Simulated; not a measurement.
All numbers below come from DFT PBE, scalar-relativistic, plane waves, PAW. All cells share a 420 eV cutoff and Γ-centred k meshes spaced at most about 0.3 Å⁻¹ (about 0.25 or finer for metals, 2π included). No spin polarisation.

Each guess is relaxed in cell and atoms at zero pressure, on a coarse mesh first where it starts far from rest and then on a converged one. The steps can't lower the symmetry of the start, but it can rise. Energies are static (0 K, no zero-point motion).

Two unrelaxed guesses for SiP5:

A.

```
CELL_PARAMETERS angstrom
4.64512 0.00000 0.00000
-2.32256 4.02279 0.00000
0.00000 0.00000 7.13297
ATOMIC_POSITIONS crystal
Si 0.00000 0.00000 0.00000
P 0.50000 0.00000 0.50000
P 0.00000 0.50000 0.50000
P 0.50000 0.50000 0.50000
P 0.00000 0.00000 0.78642
P 0.00000 0.00000 0.21358
```

B.

```
CELL_PARAMETERS angstrom
5.37904 0.00000 0.00000
-2.68952 4.65838 0.00000
0.00000 0.00000 4.42931
ATOMIC_POSITIONS crystal
Si 0.00000 0.00000 0.00000
P 0.33333 0.66667 0.00000
P 0.66667 0.33333 0.00000
P 0.50000 0.00000 0.50000
P 0.50000 0.50000 0.50000
P 0.00000 0.50000 0.50000
```

**Question.** Which guess leads to the lower structure, and by how much?

**Answer.** B ends lower, by 212 meV/atom. A: P6/mmm at 22.2 Å³/atom → P6/mmm at 25.8 Å³/atom; B: P6/mmm at 18.5 Å³/atom → P6/mmm at 16.1 Å³/atom. Counting P atoms around Si (those within 1.25 times the shortest such distance or 1.15 times the sum of covalent radii, 1.27 where that leaves under three; the shortest distance is added where it exceeds 1.18 times the sum of covalent radii), the end of A has Si 2 and the end of B has Si 6 from 2.7 Å. The end of A and the end of B both hold P–P nets. End of A. Conventional cell: a = 4.664 Å, c = 8.228 Å. Si has 2 P at 2.10 Å; P on a site of symmetry mmm is surrounded by 4 P at 2.33 Å; P on a site of symmetry 6mm has 1 Si at 2.10 Å. End of B. Conventional cell: a = 4.698 Å, c = 5.045 Å. Si has 6 P at 2.71 Å; P on a site of symmetry -6m2 is surrounded by 3 Si at 2.71 Å and 9 P at 2.71–2.86 Å; around P on a site of symmetry mmm lie 4 P at 2.35 Å and 4 P at 2.86 Å.

Ends held by symmetry can be saddle points. Neither end is the lowest form computed: that has space group P-3m1 (No. 164) and lies 0.80 eV/atom below the better end. Even the lowest of the cells shown lies +0.78 eV/atom against the elements. Weakly bound directions are ill-defined at this level, which has no dispersion term (P6/mmm at 16.1 Å³/atom, P6/mmm at 25.8 Å³/atom), and this can change margins and order among such cells. In P6/mmm at 16.1 Å³/atom, P6/mmm at 25.8 Å³/atom an odd number of electrons in the primitive cell allows no gap without spin; a larger cell or a magnetic state could open one. Some candidate types were left out of the draw beforehand, so a known form may be missing.
